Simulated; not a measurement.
## Relaxing molybdenum (fcc)

Computed with DFT, r2SCAN, plane waves (500 eV) with PAW, scalar-relativistic. The PAW files were generated under PBE, with cores re-solved for the functional.

k-point mesh 14×14×14, Fermi-Dirac smearing 0.1 eV, no spin polarisation. Cell and atoms relax.

Starting structure:

```yaml
crystal:
  lattice:
    - [0.0, 1.9826747602, 1.9826747602]
    - [1.9826747602, 0.0, 1.9826747602]
    - [1.9826747602, 1.9826747602, 0.0]
  atoms:
    - { symbol: Mo, position: [0.0, 0.0, 0.0] }
hamiltonian:
  xc: r2scan
  pseudopotentials:
    kind: paw
    paw:
      Mo: "pseudopotentials/Mo.paw"
basis:
  ecutwfc: 500
  fft_grid_basis: typed
kpoints:
  mp_grid: { grid: [14, 14, 14], shift: [0, 0, 0] }
magnetization:
  spin_polarized: false
scf:
  occupations: { method: fermi_dirac, width: 0.1 }
relax:
  max_steps: 60
  f_tol: 0.01
  cell: {}
```

**Question.** What cell does the relaxation end in?

**Answer.** Fm-3m with a = 3.988 Å; 15.86 Å³ per atom against 15.59 at the start (1.7 %).

**Question.** How much energy does the relaxation gain?

**Answer.** 3.7 meV per atom.

Timing: the r2SCAN relaxation behind this took 18 s of wall time on one thread of Intel Xeon Platinum 8259CL (Skylake/Cascade Lake). Command: `dft run input.yaml --threads 1 --pin off --max-ram 3584MiB --backend cpu --events-out ev --progress --plain --runs-dir out`. The host was shared, so the time is rough. The program was a development build.
